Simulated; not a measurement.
**YSi2 (AlB2 type): equation of state**

An exercise on one series of results from a longer session: the logs are not shown, and one member is left open.

Program: an electronic-structure code. Level of theory: DFT PBE, scalar-relativistic, plane waves, PAW. These are calculated values, not measurements.

2 further runs of the same task are left out: 2 that didn't finish.

### The starting structure

The structure is hexagonal, space group P6/mmm (No. 191). The conventional cell has a = 4.106 Å, b = 4.106 Å, c = 3.955 Å, α = 90.00°, β = 90.00°, γ = 120.00°. Y (site symmetry 6/mmm) has 12 Si at 3.09 Å as nearest neighbours. Around Si (site symmetry -6m2) lie 3 Si at 2.37 Å and 6 Y at 3.09 Å.

As a file:

```cif
data_structure
_symmetry_space_group_name_H-M 'P 1'
_symmetry_Int_Tables_number 1
_cell_length_a 4.1059
_cell_length_b 4.1059
_cell_length_c 3.9554
_cell_angle_alpha 90.000
_cell_angle_beta 90.000
_cell_angle_gamma 120.000
_cell_volume 57.75
loop_
_atom_site_label
_atom_site_type_symbol
_atom_site_fract_x
_atom_site_fract_y
_atom_site_fract_z
_atom_site_occupancy
Y1 Y 0.00000 0.00000 0.00000 1
Si1 Si 0.33333 0.66667 0.50000 1
Si2 Si 0.66667 0.33333 0.50000 1
```

An earlier run at PBE left this cell at 19.249 Å³/atom and 0.00 GPa (10×10×8 mesh).

Volume factors to run: 0.980, 1.020, 0.960, 1.040, 1.070, 1.100, 0.945.

The first run:

input.yaml

```yaml
crystal:
  lattice:
    - [4.0783347368, 0.0, 0.0]
    - [-2.0391673684, 3.5319414872, 0.0]
    - [0.0, 0.0, 3.9288282142]
  atoms:
    - { symbol: "Y", position: [0.0, 0.0, 0.0] }
    - { symbol: Si, position: [0.3333333333, 0.6666666667, 0.5] }
    - { symbol: Si, position: [0.6666666667, 0.3333333333, 0.5] }
basis:
  ecutwfc: 420
  ecutrho_ratio: 4
kpoints:
  mp_grid: { grid: [10, 10, 8] }
hamiltonian:
  xc: pbe
scf:
  occupations: { method: gaussian, width: 0.05 }
output:
  forces: true
  stress: true
  eigenvalues: true
relax:
  f_tol: 0.01
  max_steps: 40
  cell: { stress_tol: 0.1, fix: [volume] }
```

The run is started by

```sh
$ dft run input.yaml --threads 2 --pin off --max-ram 2662MiB --backend cpu --events-out ev --progress --plain --runs-dir out
```

Steps of the session up to this table: Volume × 0.980; Scaling the volume by 1.020; Volume × 0.960; At 1.040 of the relaxed volume; At 1.070 of the relaxed volume; Volume × 1.100; At 0.945 of the relaxed volume.

One table of the session follows, with a row left open; its other results are not shown here.

It belongs to the step «Energy and pressure against volume». 

| volume (Å³/atom) | energy (meV/atom) | pressure (GPa) |
| --- | --- | --- |
| 18.190 | 16.75 | 5.39 |
| 18.479 | 8.53 | 3.74 |
| 18.864 | 2.06 | 1.75 |
| 19.249 | 0.00 | 0.00 |
| 19.634 | ? | ? |
| 20.019 | 7.33 | -3.01 |
| 20.597 | 21.59 | -4.85 |
| 21.174 | 41.83 | -6.38 |

Q: Estimate the row for volume (Å³/atom) = 19.634 from the others.

Worked estimate for «energy (meV/atom)». A straight line through the neighbours (19.249, 0.00) and (20.019, 7.33) gives 0.00 + (7.33 − 0.00) × (19.634 − 19.249) / (20.019 − 19.249) = 3.67; a parabola fitted to 4 rows on both sides gives 1.93.

The run gave: energy (meV/atom): 1.86; pressure (GPa): -1.59. In «energy (meV/atom)» the line misses by +1.81 and the parabola by +0.07.

Wall time of the runs with 3 atoms in the input, where recorded: PBE fixed-volume relaxation (7 runs), 5 to 6.5 s each; PBE single point, 14 s. They ran on 2 threads of Arm Neoverse V1. The times give a sense of scale, and aren't a controlled comparison. The hosts were shared, so the times are rough. The program was a development build.
